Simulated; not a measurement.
An input:

```yaml
crystal:
  lattice:
    - [0.0, 2.4323083595, 2.4323083595]
    - [2.4323083595, 0.0, 2.4323083595]
    - [2.4323083595, 2.4323083595, 0.0]
  atoms:
    - { symbol: Ni, position: [0.0, 0.0, 0.0], spin: -0.625 }
    - { symbol: Ni, position: [0.5, 0.5, 0.5], spin: -0.625 }
hamiltonian:
  xc: revpbe
  pseudopotentials:
    kind: paw
    paw:
      Ni: "pseudopotentials/Ni.paw"
basis:
  ecutwfc: 420
  fft_grid_basis: typed
kpoints:
  mp_grid: { grid: [13, 13, 13], shift: [0, 0, 0] }
magnetization:
  spin_polarized: true
scf:
  occupations: { method: fermi_dirac, width: 0.05 }
  lower_state_search: "off"
output:
  stress: true
```

and its output:

```
Engine: dft, x86_64-unknown-linux-gnu
Pseudopotentials: kind: paw
Pseudopotential: Ni, paw, valence charge 18, recommended cutoff 420 eV (normal) 
Functional definition: revPBE
  parameter kappa = 1.245
  parameter beta = 0.06672455060314922
  exchange = pbe_x(kappa = kappa, mu = beta*pi^2/3)
  correlation = pbe_c(beta = beta)
Crystal: 2 atoms, lattice volume = 28.780 Å³
Basis set: ecut = 420 eV, 537 PW (Γ)
Bands: 23, of which v1, the nominal top of the filled ones, is band 18 counted from 1 (17 counted from 0)
Symmetry: 96 space group operations
Space group: Pm-3m (ITA 221), of the structure as read, at distance tolerance 3.1e-5 Å
Magnetic group: BNS 221.92 (UNI 1594), of the structure as read, at distance tolerance 3.1e-5 Å
k-points: 84 of 2197
Non-local potential: Ni, projectors of the file, l = 0: 3, l = 1: 2, l = 2: 3, l = 3: 1
PAW form: soft (Blöchl's): semilocal exchange-correlation on the pseudo side does not see the compensation charge
PAW frozen core: Ni, regenerated for the run's functional, and the local potential with it (the file was generated under x = pbe(κ = 0.804, μ = 0.2195149727645171), c = pbe(β = 0.06672455060314922))
PAW one-centre angular grid: Ni, 590 points (default); XC on 64 Gauss nodes
Initial density: superposition of atomic densities (chi_scale 0.1, normalization cell)
Starting moments: Σ|m| = 1.25 μB on 2 of 2 sites
Initial wavefunctions: pseudopotential atomic-orbital guess
Functional: x = revpbe(κ = 1.245, μ = 0.2195149727645171), c = pbe(β = 0.06672455060314922)
SCF iter   1: F=—  HF=-11685.464782 eV  |F-HF|=—  |Δ(HF+E_count)|=         —  Δρ=6.54e-2 (↑5.99e-2 ↓6.54e-2)  dr2=2.76e0  dr2_m=5.17e-3  M=-1.098 μB ∫|m|=1.119 μB  β_m=0.30  ethr=3.10e-3  ⟨swp⟩=5.1  Hψ=14436  notcnv=0
spin=Collinear: Kerker preconditioning applied to the charge; magnetization (m = ρ↑ − ρ↓) channel mixes plain (no charge-response kernel on spin).
SCF iter   2: F=—  HF=-11685.166507 eV  |F-HF|=—  |Δ(HF+E_count)|=   2.98e-1  Δρ=1.76e-2 (↑7.88e-3 ↓1.76e-2)  dr2=1.02e-1  dr2_m=1.96e-2  M=-1.199 μB ∫|m|=1.223 μB  β_m=1.00  ethr=3.10e-3  ⟨swp⟩=2.1  Hψ=7399  notcnv=0  defer=11
SCF iter   3: F=—  HF=-11685.135349 eV  |F-HF|=—  |Δ(HF+E_count)|=   3.12e-2  Δρ=1.29e-2 (↑6.79e-3 ↓1.29e-2)  dr2=9.74e-2  dr2_m=3.56e-3  M=-1.215 μB ∫|m|=1.275 μB  β_m=1.00  ethr=2.83e-4  ⟨swp⟩=2.0  Hψ=5256  notcnv=0  defer=11
SCF iter   4: F=—  HF=-11685.087572 eV  |F-HF|=—  |Δ(HF+E_count)|=   4.78e-2  Δρ=1.11e-2 (↑1.11e-2 ↓3.42e-3)  dr2=2.39e-2  dr2_m=5.00e-3  M=-1.263 μB ∫|m|=1.341 μB  β_m=1.00  ethr=2.71e-4  ⟨swp⟩=2.2  Hψ=6277  notcnv=0  defer=11
SCF iter   5: F=—  HF=-11685.099922 eV  |F-HF|=—  |Δ(HF+E_count)|=   1.24e-2  Δρ=9.08e-3 (↑9.08e-3 ↓4.08e-3)  dr2=2.41e-2  dr2_m=2.03e-3  M=-1.296 μB ∫|m|=1.383 μB  β_m=1.00  ethr=6.65e-5  ⟨swp⟩=1.9  Hψ=5293  notcnv=0  defer=11
SCF iter   6: F=—  HF=-11685.104016 eV  |F-HF|=—  |Δ(HF+E_count)|=   4.09e-3  Δρ=3.01e-3 (↑9.63e-4 ↓3.01e-3)  dr2=1.16e-3  dr2_m=6.66e-4  M=-1.313 μB ∫|m|=1.406 μB  β_m=0.30  ethr=6.65e-5  ⟨swp⟩=2.0  Hψ=6305  notcnv=0  defer=11
Mixer restart at iter 6: flushing history
spin-set hold released at iteration 6 (site moments contracting): the magnetisation degrees of freedom join the quasi-Newton model from the next iteration; the mixer history was flushed
SCF iter   7: F=—  HF=-11685.110021 eV  |F-HF|=—  |Δ(HF+E_count)|=   6.01e-3  Δρ=3.78e-3 (↑2.09e-3 ↓3.78e-3)  dr2=5.70e-4  dr2_m=2.19e-3  M=-1.337 μB ∫|m|=1.431 μB  β_m=0.62  ethr=3.23e-6  ⟨swp⟩=2.1  Hψ=6427  notcnv=0  defer=11
SCF iter   8: F=—  HF=-11685.117758 eV  |F-HF|=—  |Δ(HF+E_count)|=   7.74e-3  Δρ=5.82e-3 (↑4.10e-3 ↓5.82e-3)  dr2=6.17e-4  dr2_m=6.39e-3  M=-1.414 μB ∫|m|=1.517 μB  β_m=0.82  ethr=1.58e-6  ⟨swp⟩=2.0  Hψ=7105  notcnv=0  defer=11
SCF iter   9: F=—  HF=-11685.121072 eV  |F-HF|=—  |Δ(HF+E_count)|=   3.31e-3  Δρ=8.37e-3 (↑8.37e-3 ↓1.68e-3)  dr2=8.00e-3  dr2_m=6.11e-3  M=-1.487 μB ∫|m|=1.595 μB  β_m=0.28  ethr=1.58e-6  ⟨swp⟩=2.1  Hψ=7802  notcnv=0  defer=11
SCF iter  10: F=—  HF=-11685.119721 eV  |F-HF|=—  |Δ(HF+E_count)|=   1.35e-3  Δρ=2.98e-3 (↑2.98e-3 ↓9.13e-4)  dr2=9.96e-4  dr2_m=9.50e-4  M=-1.528 μB ∫|m|=1.642 μB  β_m=0.59  ethr=1.58e-6  ⟨swp⟩=2.0  Hψ=7604  notcnv=0  defer=10
SCF iter  11: F=—  HF=-11685.121475 eV  |F-HF|=—  |Δ(HF+E_count)|=   1.75e-3  Δρ=2.01e-3 (↑1.05e-3 ↓2.01e-3)  dr2=3.21e-4  dr2_m=5.63e-4  M=-1.633 μB ∫|m|=1.763 μB  β_m=0.68  ethr=1.58e-6  ⟨swp⟩=2.2  Hψ=7002  notcnv=0  defer=9
SCF iter  12: F=—  HF=-11685.121595 eV  |F-HF|=—  |Δ(HF+E_count)|=   1.20e-4  Δρ=5.21e-4 (↑3.95e-4 ↓5.21e-4)  dr2=4.31e-6  dr2_m=5.40e-5  M=-1.604 μB ∫|m|=1.730 μB  β_m=0.84  ethr=8.92e-7  ⟨swp⟩=2.0  Hψ=6401  notcnv=0  defer=7
SCF iter  13: F=—  HF=-11685.121616 eV  |F-HF|=—  |Δ(HF+E_count)|=   2.03e-5  Δρ=3.82e-4 (↑3.82e-4 ↓2.67e-4)  dr2=3.41e-6  dr2_m=2.61e-5  M=-1.617 μB ∫|m|=1.745 μB  β_m=0.92  ethr=1.20e-8  ⟨swp⟩=2.1  Hψ=7030  notcnv=0  defer=5
SCF iter  14: F=—  HF=-11685.121620 eV  |F-HF|=—  |Δ(HF+E_count)|=   4.26e-6  Δρ=1.67e-4 (↑1.67e-4 ↓1.52e-4)  dr2=5.86e-7  dr2_m=6.33e-6  M=-1.615 μB ∫|m|=1.742 μB  β_m=0.96  ethr=9.46e-9  ⟨swp⟩=1.5  Hψ=4743  notcnv=0  defer=5
iter 15 did not close the SCF: its close was put off for a magnetic moment that had not settled (scf_convergence_deferred on its scf_iter line)
SCF iter  15: F=-11685.121622 eV  HF=-11685.121622 eV  |F-HF|=2.07e-8  |Δ(HF+E_count)|=   1.76e-6  Δρ=1.72e-5 (↑1.72e-5 ↓1.16e-5)  dr2=5.08e-8  dr2_m=3.90e-8  M=-1.612 μB ∫|m|=1.740 μB  β_m=0.98  ethr=2.78e-10  ⟨swp⟩=3.1  Hψ=14993  notcnv=0
SCF iter  16: F=-11685.121622 eV  HF=-11685.121622 eV  |F-HF|=1.63e-9  |Δ(HF+E_count)|=   3.76e-8  Δρ=5.26e-6 (↑5.06e-6 ↓5.26e-6)  dr2=5.10e-9  dr2_m=5.95e-9  M=-1.612 μB ∫|m|=1.739 μB  ethr=1.41e-10  ⟨swp⟩=2.2  Hψ=12227  notcnv=0
SCF 1 converged in 16 iterations: F = -11685.121622 eV  dr2 = 5.10e-9
SCF converged after 16 iterations
Magnetization: -1.6121 μB (17.1939 up, 18.8061 down)
Absolute magnetization: 1.7399 μB (∫|ρ↑−ρ↓|, with the PAW one-centre terms)
Spin contamination: 0.0157 ħ² per cell (⟨S²⟩ above its minimum at these occupations)
Per-site moments (μB) at R_I (Å): [(-0.8358009550102881, 1.00332719829375), (-0.8358009550102877, 1.00332719829375)]
Free energy (F): -11685.121622 eV
Harris-Foulkes:  -11685.121622 eV  (|F-HF|=1.63e-9)
Internal energy: -11685.082585 eV  (E = F + TS)
E sigma→0 (E₀):  -11685.102103 eV
Entropy (-TS):   -0.039037 eV (-19.519 meV/atom)
Fermi energy:    12.738339 eV
--- Per-component energies (eV) ---
  E_band       = -749.734958
  E_kinetic    = 560.013448
  E_local      = -7972.708506  (includes V_loc(G=0)·N_el)
  E_nonlocal   = 1280.255774
  E_hartree    = 3329.786182
  E_xc         = -165.433401
  E_vxc        = -212.761406  (∫ρ·V_xc dr)
  E_paw        = -3274.626873  (= ΣΔE_a)
  E_vpaw       = -1064.111119  (= ΣTr[D̂ρ^β])
  E_aug_tail   = 0.000920  (compensation charges beyond the density's cutoff)
  E_ewald      = -5442.307166
  E_core_change = -0.062964  (= ΣΔE_core)
  E_smearing   = -0.039037  (= −TS)
  E_closure    = -0.000000  (closes the sum)
  Σ components = -11685.121622   (vs F -11685.121622, Δ=0.00e0)
--- Stress (GPa, compression-positive) ---
       -9.891302      -0.000000      -0.000000
       -0.000000      -9.891302      -0.000000
        0.000000      -0.000000      -9.891302
  P = ⅓ Tr σ = -9.8913 GPa (-98.913 kbar)
```

The revPBE equation of state behind this (2 atoms in its input) took 4.8 s (wall time) on 2 threads (processor not recorded). The program was a development build.
